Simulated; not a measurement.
All numbers below come from DFT PBE, scalar-relativistic, plane waves, PAW. Several structures of MgCd2S3 were relaxed, and the powder pattern of one of them was computed from 10° to 70° in 2θ (λ = 1.5406 Å; lines under 1 % are left out).

Cu Kα1 powder pattern (kinematic, no thermal factors).
```tsv
2θ (°)	relative intensity
14.24	27
14.25	14
19.43	47
24.80	75
24.81	40
26.46	78
28.17	100
28.17	48
28.72	9
28.72	4
30.18	12
30.18	6
31.70	14
36.59	31
36.59	17
38.30	3
38.31	6
39.45	7
39.45	3
40.66	7
40.66	8
42.82	6
43.67	31
43.68	62
47.16	1
47.16	2
47.16	8
47.78	62
47.78	30
50.12	3
50.88	10
50.88	4
51.79	23
51.80	45
52.78	17
52.79	9
53.12	1
54.49	3
54.96	3
54.98	3
56.62	3
56.70	2
56.70	3
58.25	8
58.26	3
60.30	1
60.30	3
60.75	2
60.75	1
61.20	2
62.75	1
65.44	2
66.72	21
66.73	11
67.07	1
67.08	2
68.56	2
68.62	2
68.63	1
69.25	4
69.26	3
69.26	4
```

Question: Which structure gives it?
A. Space group Cmc2_1 (No. 36), orthorhombic, a = 12.425 Å, b = 7.172 Å, c = 6.731 Å. Mg has 4 S at 2.46–2.47 Å; Cd has 4 S at 2.56–2.57 Å; S on a site of symmetry 1 has 1 Mg at 2.46 Å and 3 Cd at 2.56–2.57 Å; 1 more site not described.
B. Space group Immm (No. 71), orthorhombic, a = 3.830 Å, b = 5.412 Å, c = 11.507 Å. Mg has 6 S at 2.65–2.71 Å; around Cd lie 6 S at 2.71–2.76 Å; S on a site of symmetry mm2 is surrounded by 2 Mg at 2.65 Å and 4 Cd at 2.71–2.76 Å; 1 more site not described.
C. Space group P3m1 (No. 156), trigonal, a = 4.139 Å, c = 10.121 Å. Mg has 4 S at 2.46–2.50 Å; Cd on its first site is surrounded by 4 S at 2.55–2.57 Å; S on its first site is surrounded by 4 Cd at 2.55–2.56 Å; 3 more sites not described.
D. Space group I-4m2 (No. 119), tetragonal, a = 4.142 Å, c = 17.479 Å. Mg has 4 S at 2.48 Å; around Cd lie 4 S at 2.56 Å; S on a site of symmetry 2mm has 2 Mg at 2.48 Å and 2 Cd at 2.56 Å; 1 more site not described.

Answer: A. Its strongest line, at 2θ = 28.17°, has d = λ/(2 sin θ) = 3.165 Å and is the (3 1 1) reflection of the conventional Cmc2_1 cell with a = 12.425 Å, b = 7.172 Å, c = 6.731 Å. The others have their strongest lines at 33.0° (B); 26.4° (C); 26.4° (D).

The cells needn't be stable.
